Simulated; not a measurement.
input.yaml

```yaml
crystal:
  lattice:
    - [2.9034576823, 0.0, 0.0]
    - [-1.4517288412, 2.5144681117, 0.0]
    - [0.0, 0.0, 4.8345822876]
  atoms:
    - { symbol: Pd, position: [0.3333333333, 0.6666666667, 0.25] }
    - { symbol: Pd, position: [0.6666666667, 0.3333333333, 0.75] }
hamiltonian:
  xc: revpbe
  pseudopotentials:
    kind: paw
    paw:
      Pd: "pseudopotentials/Pd.paw"
basis:
  ecutwfc: 420
  fft_grid_basis: typed
kpoints:
  mp_grid: { grid: [21, 21, 11], shift: [0, 0, 0] }
magnetization:
  spin_polarized: false
scf:
  occupations: { method: fermi_dirac, width: 0.1 }
output:
  stress: true
```

and its output:

```
Engine: dft, aarch64-unknown-linux-gnu
Pseudopotentials: kind: paw
Pseudopotential: Pd, paw, valence charge 18, recommended cutoff 420 eV (normal) 
Functional definition: revPBE
  parameter kappa = 1.245
  parameter beta = 0.06672455060314922
  exchange = pbe_x(kappa = kappa, mu = beta*pi^2/3)
  correlation = pbe_c(beta = beta)
Crystal: 2 atoms, lattice volume = 35.296 Å³
Basis set: ecut = 420 eV, 701 PW (Γ)
Bands: 22, of which v1, the nominal top of the filled ones, is band 18 counted from 1 (17 counted from 0)
Symmetry: 24 space group operations
Space group: P63/mmc (ITA 194), of the structure as read, at distance tolerance 3.3e-5 Å
k-points: 288 of 4851
Non-local potential: Pd, projectors of the file, l = 0: 2, l = 1: 2, l = 2: 2, l = 3: 1
PAW form: soft (Blöchl's): semilocal exchange-correlation on the pseudo side does not see the compensation charge
PAW frozen core: Pd, regenerated for the run's functional, and the local potential with it (the file was generated under x = pbe(κ = 0.804, μ = 0.2195149727645171), c = pbe(β = 0.06672455060314922))
PAW one-centre angular grid: Pd, 590 points (default); XC on 64 Gauss nodes
Initial density: superposition of atomic densities (neutral atoms: chi_scale 0, normalization atom), corrected by the library's trained network
Initial wavefunctions: pseudopotential atomic-orbital guess
Functional: x = revpbe(κ = 1.245, μ = 0.2195149727645171), c = pbe(β = 0.06672455060314922)
SCF iter   1: F=—  HF=-13956.541785 eV  |F-HF|=—  |Δ(HF+E_count)|=         —  Δρ=4.73e-3  dr2=5.70e-3  ethr=1.77e-3  ⟨swp⟩=5.0  Hψ=28206  notcnv=0
SCF iter   2: F=—  HF=-13956.541839 eV  |F-HF|=—  |Δ(HF+E_count)|=   5.39e-5  Δρ=2.05e-3  dr2=9.32e-4  ethr=1.58e-5  ⟨swp⟩=1.2  Hψ=9024  notcnv=0
SCF iter   3: F=—  HF=-13956.542195 eV  |F-HF|=—  |Δ(HF+E_count)|=   3.56e-4  Δρ=4.71e-4  dr2=4.49e-5  ethr=2.59e-6  ⟨swp⟩=2.2  Hψ=8231  notcnv=0
SCF iter   4: F=—  HF=-13956.542235 eV  |F-HF|=—  |Δ(HF+E_count)|=   3.97e-5  Δρ=8.36e-5  dr2=1.77e-6  ethr=1.25e-7  ⟨swp⟩=2.0  Hψ=8732  notcnv=0
SCF iter   5: F=—  HF=-13956.542235 eV  |F-HF|=—  |Δ(HF+E_count)|=   6.40e-7  Δρ=2.39e-5  dr2=1.99e-7  ethr=4.91e-9  ⟨swp⟩=2.5  Hψ=8764  notcnv=0
SCF iter   6: F=-13956.542236 eV  HF=-13956.542236 eV  |F-HF|=2.18e-9  |Δ(HF+E_count)|=   1.55e-8  Δρ=6.06e-6  dr2=1.06e-8  ethr=2.78e-10  ⟨swp⟩=4.0  Hψ=20480  notcnv=0
SCF 1 converged in 6 iterations: F = -13956.542236 eV  dr2 = 1.06e-8
SCF converged after 6 iterations
Free energy (F): -13956.542236 eV
Harris-Foulkes:  -13956.542236 eV  (|F-HF|=2.18e-9)
Internal energy: -13956.384638 eV  (E = F + TS)
E sigma→0 (E₀):  -13956.463437 eV
Entropy (-TS):   -0.157598 eV (-78.799 meV/atom)
Fermi energy:    15.584887 eV
--- Per-component energies (eV) ---
  E_band       = -404.915440
  E_kinetic    = 1022.113267
  E_local      = -3998.235718  (includes V_loc(G=0)·N_el)
  E_nonlocal   = 434.500382
  E_hartree    = 1607.087506
  E_xc         = -334.665258
  E_vxc        = -418.956192  (∫ρ·V_xc dr)
  E_paw        = -7511.724676  (= ΣΔE_a)
  E_vpaw       = -658.513109  (= ΣTr[D̂ρ^β])
  E_aug_tail   = 0.000406  (compensation charges beyond the density's cutoff)
  E_ewald      = -5175.304223
  E_core_change = -0.156323  (= ΣΔE_core)
  E_smearing   = -0.157598  (= −TS)
  E_closure    = 0.000000  (closes the sum)
  Σ components = -13956.542236   (vs F -13956.542236, Δ=0.00e0)
--- Stress (GPa, compression-positive) ---
      -12.318369      -0.000000       0.000000
       -0.000000     -12.318369       0.000000
        0.000000       0.000000     -12.376191
  P = ⅓ Tr σ = -12.3376 GPa (-123.376 kbar)
```

Cost: the revPBE equation of state behind this (2 atoms in its input) took 5.2 s of wall time on 2 threads (processor not recorded). The program was a development build.
